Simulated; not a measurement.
Level of theory: DFT PBE, scalar-relativistic, plane waves, PAW, and for the lanthanide a 4f-in-core norm-conserving potential. All cells share a 690 eV cutoff and Γ-centred k meshes spaced at most about 0.3 Å⁻¹ (about 0.25 or finer for metals, 2π included). No spin polarisation.

Temperature and zero-point effects are left out.

Compare these two cells of TbGa₂O₃, each relaxed at this level.

A.

```xyz
6
Lattice="5.5814 -2.3168 0.0000 5.5814 2.3168 0.0000 -0.0433 0.0000 3.5465" Properties=species:S:1:pos:R:3 pbc="T T T"
Tb    0.0000    0.0000    0.0000
Ga    7.3094    0.0000    1.7911
Ga    3.8101    0.0000    1.7553
O     9.6343    0.0000    1.7563
O     5.5814    0.0000    0.0000
O     1.4852    0.0000    1.7902
```

B.

```xyz
6
Lattice="3.9807 0.0000 0.0000 -1.9903 3.4474 0.0000 0.0000 0.0000 6.4393" Properties=species:S:1:pos:R:3 pbc="T T T"
Tb    0.0000    0.0000    0.0000
Ga    1.9903    1.1491    2.6803
Ga    0.0000    2.2983    3.7590
O     1.9903    1.1491    0.7955
O     0.0000    2.2983    5.6438
O     0.0000    0.0000    3.2196
```

**Question.** Which is lower in energy, and by how much?

**Answer.** A is lower, by 16 meV/atom. A has space group C2/m (No. 12), 15.3 Å³/atom and no gap on its mesh; B has space group P-3m1 (No. 164), 14.7 Å³/atom and no gap. Counting O atoms around Ga and Tb (those within 1.25 times the shortest such distance or 1.15 times the sum of covalent radii, 1.27 where that leaves under three; a plus sign parts nearer from farther groups; the shortest distance is added where it exceeds 1.18 times the sum of covalent radii), A has Tb 6, Ga 5 from 2.3 Å and B has Tb 6, Ga 1+3. The lower one is the more open, so pressure narrows the difference. Both come from invented guesses. The lowest form computed isn't among them: it has space group P4/mmm (No. 123), 14.3 Å³/atom and lies 88 meV/atom below the best shown.

The k mesh leaves some 4 meV/atom of noise in the energy of each metallic cell. In C2/m, P-3m1 an odd number of valence electrons (the lanthanide is held trivalent, its 4f shell in the core) allows no gap without spin; another valence of the lanthanide, a larger cell or a magnetic state could open one. Cells relaxed within their symmetry can be saddle points. Some types were kept out of the candidates beforehand, so the set may lack a known form.

The lanthanide is trivalent by construction, without f bands, f moments or other valences.
